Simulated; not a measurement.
# CuF: a single-point run

Wanted: a converged single-point run for CuF, and a check of what comes out. The structure is shown as the input types it. The cell is built on a prototype (h-MgO type) and needn't be the phase found in nature.

Computed with an electronic-structure code (density functional or hybrid calculation with the settings of its input, plane waves (as first typed), unless a step's input says otherwise).

4 further runs of the same task are left out: 1 for a known fault of the program, 3 that didn't finish.

## 1. The starting structure

The structure is hexagonal, space group P6_3/mmc (No. 194). Conventional cell: a = 3.509 Å, b = 3.509 Å, c = 5.083 Å, α = 90.00°, β = 90.00°, γ = 120.00°. Around Cu (site symmetry -6m2) lie 3 F at 2.03 Å. Around F (site symmetry -6m2) lie 3 Cu at 2.03 Å.

Coordinates:

```xyz
4
Lattice="3.5087 0.0000 0.0000 -1.7543 3.0386 0.0000 0.0000 0.0000 5.0825" Properties=species:S:1:pos:R:3 pbc="T T T"
Cu    0.0000    2.0257    1.2706
Cu    1.7543    1.0129    3.8119
F     1.7543    1.0129    1.2706
F     0.0000    2.0257    3.8119
```

## 2. Input and run

input.yaml

```yaml
crystal:
  lattice:
    - [3.5086571495, 0.0, 0.0]
    - [-1.7543285748, 3.0385862246, 0.0]
    - [0.0, 0.0, 5.082519893]
  atoms:
    - { symbol: Cu, position: [0.3333333333, 0.6666666667, 0.25] }
    - { symbol: Cu, position: [0.6666666667, 0.3333333333, 0.75] }
    - { symbol: F, position: [0.6666666667, 0.3333333333, 0.25] }
    - { symbol: F, position: [0.3333333333, 0.6666666667, 0.75] }
kpoints:
  mp_grid: { grid: [6, 6, 4] }
hamiltonian:
  xc: pbe
scf:
  occupations: { method: methfessel_paxton, width: 1.5 }
  n_extra_bands: 5
output:
  forces: true
  stress: true
  eigenvalues: true
```

Run with:

```bash
dft run input.yaml --threads 4 --pin off --max-ram 3686MiB --backend cpu --events-out ev --progress --plain --runs-dir out
```

Q: Will this input give a usable result? If not, why, and what should change?

This run ends as converged. That alone doesn't make the input a sound one.

In the input, scf.occupations.method is methfessel_paxton; scf.occupations.width is 1.5. A smearing this wide moves electrons out of filled levels into empty ones.

The test: set scf.occupations.method to fermi_dirac and scf.occupations.width to 0.02.

Cost: of two timed runs behind this (inputs of 4 atoms), the shorter took 1.2 s of wall time and the longer 1.4 s, on 4 threads (processor not recorded). For example: PBE single point, 1.2 s. The program was a development build.
